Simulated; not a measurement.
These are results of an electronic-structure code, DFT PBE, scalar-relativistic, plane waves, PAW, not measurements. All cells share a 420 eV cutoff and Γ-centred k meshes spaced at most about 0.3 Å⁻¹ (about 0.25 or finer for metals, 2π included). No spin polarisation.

Formation energies are uncorrected and refer to the elements' standard structures at the same level. The references include grey tin.

Temperature and zero-point effects are left out. The comparison covers the computed candidates alone. These runs have no spin–orbit coupling, which can matter for Te. The zero gap may come from the functional, which often closes small gaps. The reference forms of Se and Te are held partly by dispersion forces, which this level lacks.

A search for Sn2Te3Se gave 6 distinct relaxed structures. Coordination counts Se or Te atoms around Sn (for each partner element, those within 1.25 times its shortest distance or 1.15 times the sum of covalent radii, where it is the nearest in units of that sum or under 1.3). Cells relaxed within their symmetry can be saddle points.

Q: Which structure of Sn2Te3Se came out lowest?

A: The one with space group P-3m1 (No. 164), reached from: In3SbTe2 type (P-3m1). It has a = 4.426 Å, c = 10.702 Å, 30.3 Å³/atom, no gap on the mesh. Sn is surrounded by 6 Te at 3.05–3.19 Å; Te on a site of symmetry -3m has 6 Sn at 3.19 Å; Te on a site of symmetry 3m is surrounded by 3 Sn at 3.05 Å and 3 Se at 3.11 Å; Se is surrounded by 6 Te at 3.11 Å. Its energy over the elements is −0.07 eV/atom. Whether it is stable depends on the other phases of the system, which aren't compared here. An observed structure of this formula, if there is one, may be missing.

```
Sn Te Se
1.0
     4.42560    0.00000    0.00000
    -2.21280    3.83268    0.00000
     0.00000    0.00000   10.70224
Sn Te Se
2 3 1
Direct
  0.33333 0.66667 0.67805
  0.66667 0.33333 0.32195
  0.00000 0.00000 0.50000
  0.33333 0.66667 0.16559
  0.66667 0.33333 0.83441
  0.00000 0.00000 0.00000
```

Q: How much higher is the P6/mmm structure with 45.3 Å³/atom and coordination Sn 3 (reached from: random cell)?

A: 0.35 eV/atom. It has no gap on its mesh. It holds Te–Te chains (shortest 3.01 Å).

Q: How much higher is the R-3m structure with 29.2 Å³/atom and coordination Sn 5 (reached from: random cell)?

A: 160 meV/atom. It has no gap on its mesh.

Some candidate types were left out of the draw beforehand, so a known form may be missing.
